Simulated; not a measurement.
Mg started on an Al site next to a N vacancy in wurtzite AlN, 95 atoms, charge +2

All numbers come from an electronic-structure code (PAW, plane waves, no spin–orbit coupling) at the single k point (¼, ¼, ¼) without its symmetry partners. The atoms were relaxed with PBEsol in a fixed cell; other functionals are single points on those atoms unless said otherwise. The valence top and gap of the host come from its small cell on a dense mesh, with the band extrema sought between the mesh points, lined up by the mean potential, PBEsol gap 4.09 eV, HSE06 gap 5.54 eV. The charge correction uses an assumed dielectric constant of 8.5.

Relaxed structure:

```yaml
crystal:
  lattice:
    - [9.34145, 0.00000, 0.00000]
    - [0.00000, 10.78657, 0.00000]
    - [0.00000, 0.00000, 9.96706]
  atoms:
    - { symbol: Al, position: [0.16634, 0.08282, 0.24778] }
    - { symbol: Al, position: [0.16214, 0.08125, 0.75182] }
    - { symbol: Al, position: [0.00037, 0.33305, 0.24780] }
    - { symbol: Al, position: [0.99596, 0.33075, 0.75128] }
    - { symbol: Al, position: [0.50216, 0.08243, 0.24757] }
    - { symbol: Al, position: [0.50541, 0.08139, 0.75122] }
    - { symbol: Al, position: [0.33503, 0.33375, 0.18069] }
    - { symbol: Al, position: [0.33384, 0.33315, 0.75849] }
    - { symbol: Al, position: [0.16741, 0.58489, 0.24742] }
    - { symbol: Al, position: [0.16788, 0.58798, 0.75119] }
    - { symbol: Al, position: [0.99965, 0.83345, 0.24680] }
    - { symbol: Al, position: [0.99963, 0.83282, 0.74903] }
    - { symbol: Al, position: [0.83392, 0.08253, 0.24866] }
    - { symbol: Al, position: [0.83356, 0.08179, 0.74929] }
    - { symbol: Al, position: [0.66909, 0.33149, 0.24778] }
    - { symbol: Al, position: [0.66783, 0.33174, 0.75026] }
    - { symbol: Al, position: [0.50043, 0.58635, 0.24800] }
    - { symbol: Al, position: [0.49986, 0.58525, 0.75008] }
    - { symbol: Al, position: [0.33360, 0.83371, 0.24833] }
    - { symbol: Al, position: [0.33384, 0.83425, 0.74901] }
    - { symbol: Al, position: [0.83341, 0.58332, 0.24780] }
    - { symbol: Al, position: [0.83286, 0.58306, 0.74794] }
    - { symbol: Al, position: [0.66829, 0.83317, 0.24738] }
    - { symbol: Al, position: [0.66752, 0.83254, 0.74826] }
    - { symbol: Al, position: [0.99923, 0.16575, 0.50024] }
    - { symbol: Al, position: [0.99919, 0.16586, 0.00028] }
    - { symbol: Al, position: [0.33445, 0.12955, 0.51470] }
    - { symbol: Al, position: [0.33373, 0.15710, 0.99593] }
    - { symbol: Al, position: [0.13262, 0.43550, 0.51471] }
    - { symbol: Al, position: [0.15831, 0.42124, 0.99565] }
    - { symbol: Al, position: [0.99594, 0.67014, 0.49796] }
    - { symbol: Al, position: [0.99868, 0.66756, 0.99911] }
    - { symbol: Al, position: [0.67078, 0.16522, 0.49922] }
    - { symbol: Al, position: [0.66871, 0.16556, 0.99940] }
    - { symbol: Al, position: [0.50936, 0.42149, 0.99220] }
    - { symbol: Al, position: [0.33502, 0.66996, 0.49915] }
    - { symbol: Al, position: [0.33393, 0.66842, 0.99926] }
    - { symbol: Al, position: [0.16357, 0.91282, 0.49849] }
    - { symbol: Al, position: [0.16620, 0.91473, 0.99947] }
    - { symbol: Al, position: [0.82987, 0.41517, 0.49683] }
    - { symbol: Al, position: [0.83382, 0.41733, 0.99974] }
    - { symbol: Al, position: [0.66689, 0.66818, 0.49713] }
    - { symbol: Al, position: [0.66870, 0.66813, 0.99850] }
    - { symbol: Al, position: [0.50368, 0.91161, 0.49778] }
    - { symbol: Al, position: [0.50146, 0.91473, 0.99933] }
    - { symbol: Al, position: [0.83415, 0.91687, 0.49888] }
    - { symbol: Al, position: [0.83378, 0.91664, 0.99818] }
    - { symbol: N, position: [0.00103, 0.16704, 0.19089] }
    - { symbol: N, position: [0.99997, 0.16635, 0.68991] }
    - { symbol: N, position: [0.33417, 0.16398, 0.18910] }
    - { symbol: N, position: [0.33318, 0.16725, 0.69427] }
    - { symbol: N, position: [0.16516, 0.41829, 0.18872] }
    - { symbol: N, position: [0.16787, 0.41593, 0.69447] }
    - { symbol: N, position: [0.00042, 0.66647, 0.18985] }
    - { symbol: N, position: [0.00046, 0.66587, 0.68817] }
    - { symbol: N, position: [0.66719, 0.16531, 0.18903] }
    - { symbol: N, position: [0.66782, 0.16587, 0.68977] }
    - { symbol: N, position: [0.50398, 0.41855, 0.18781] }
    - { symbol: N, position: [0.49705, 0.41501, 0.70599] }
    - { symbol: N, position: [0.33256, 0.66738, 0.18899] }
    - { symbol: N, position: [0.33335, 0.66785, 0.68965] }
    - { symbol: N, position: [0.16686, 0.91699, 0.19002] }
    - { symbol: N, position: [0.16659, 0.91707, 0.68875] }
    - { symbol: N, position: [0.83512, 0.41660, 0.18967] }
    - { symbol: N, position: [0.83369, 0.41601, 0.68784] }
    - { symbol: N, position: [0.66828, 0.66708, 0.18843] }
    - { symbol: N, position: [0.66670, 0.66612, 0.68832] }
    - { symbol: N, position: [0.50059, 0.91631, 0.19010] }
    - { symbol: N, position: [0.50033, 0.91698, 0.68817] }
    - { symbol: N, position: [0.83412, 0.91694, 0.18855] }
    - { symbol: N, position: [0.83399, 0.91596, 0.68932] }
    - { symbol: N, position: [0.16613, 0.08329, 0.43973] }
    - { symbol: N, position: [0.16513, 0.08178, 0.94026] }
    - { symbol: N, position: [0.00285, 0.33237, 0.43956] }
    - { symbol: N, position: [0.99896, 0.33236, 0.93976] }
    - { symbol: N, position: [0.50222, 0.08232, 0.43957] }
    - { symbol: N, position: [0.50201, 0.08179, 0.93968] }
    - { symbol: N, position: [0.33238, 0.33230, 0.95723] }
    - { symbol: N, position: [0.16705, 0.58538, 0.43956] }
    - { symbol: N, position: [0.16656, 0.58523, 0.93960] }
    - { symbol: N, position: [0.99910, 0.83348, 0.43780] }
    - { symbol: N, position: [0.00017, 0.83295, 0.93921] }
    - { symbol: N, position: [0.83595, 0.08191, 0.43950] }
    - { symbol: N, position: [0.83443, 0.08305, 0.93947] }
    - { symbol: N, position: [0.67503, 0.32561, 0.43485] }
    - { symbol: N, position: [0.67031, 0.33176, 0.94038] }
    - { symbol: N, position: [0.49839, 0.59440, 0.43507] }
    - { symbol: N, position: [0.50084, 0.58687, 0.94022] }
    - { symbol: N, position: [0.33226, 0.83635, 0.43965] }
    - { symbol: N, position: [0.33359, 0.83430, 0.93942] }
    - { symbol: N, position: [0.83365, 0.58197, 0.43933] }
    - { symbol: N, position: [0.83393, 0.58282, 0.93869] }
    - { symbol: N, position: [0.66985, 0.83412, 0.43819] }
    - { symbol: N, position: [0.66761, 0.83374, 0.93860] }
    - { symbol: Mg, position: [0.51519, 0.42492, 0.50530] }
```

Chemical potentials μ are those of reference phases of the elements at zero temperature by the same functional (the usual solids, diamond for C, grey Sn, and the molecules H2, N2, O2, F2, Cl2, Br2 and S8).

| functional | E(defect) − E(host) − Σ nμ + q·E_VBM (eV) | monopole (eV) | alignment (eV) | formation energy at E_F = VBM (eV) | moment (μB) | wall time, shared host |
| --- | --- | --- | --- | --- | --- | --- |
| PBEsol | 3.35 | 0.95 | -0.50 | 3.80 | 0 (no spin) | 24 s on NVIDIA H100 (relaxation) |

Question: Estimate the formation energy and moment that HSE06 gives on these atoms.

Answer: 2.45 eV at E_F = VBM (1.97 eV before the monopole term 0.95 eV and the alignment -0.47 eV), moment 0 (no spin).

HSE06 one-electron levels near the gap (the ten most localised at most), from the host's valence top, not corrected for the charge's images:

```
level (eV)  spin  filling  atoms sharing it  element of the atom with most weight
     -0.26  both     2.00              32.3                                spread
     -0.17  both     2.00              44.6                                spread
     -0.10  both     2.00              26.6                                     N
     -0.09  both     2.00              42.0                                spread
      0.04  both     2.00              34.3                                spread
      3.02  both     0.00               9.4                                    Al
```

All elements are taken at their own reference at once; growth conditions shift these energies, within the limits that competing phases set.

One k point and a cell of this size can leave errors of several tenths of an eV in such numbers.
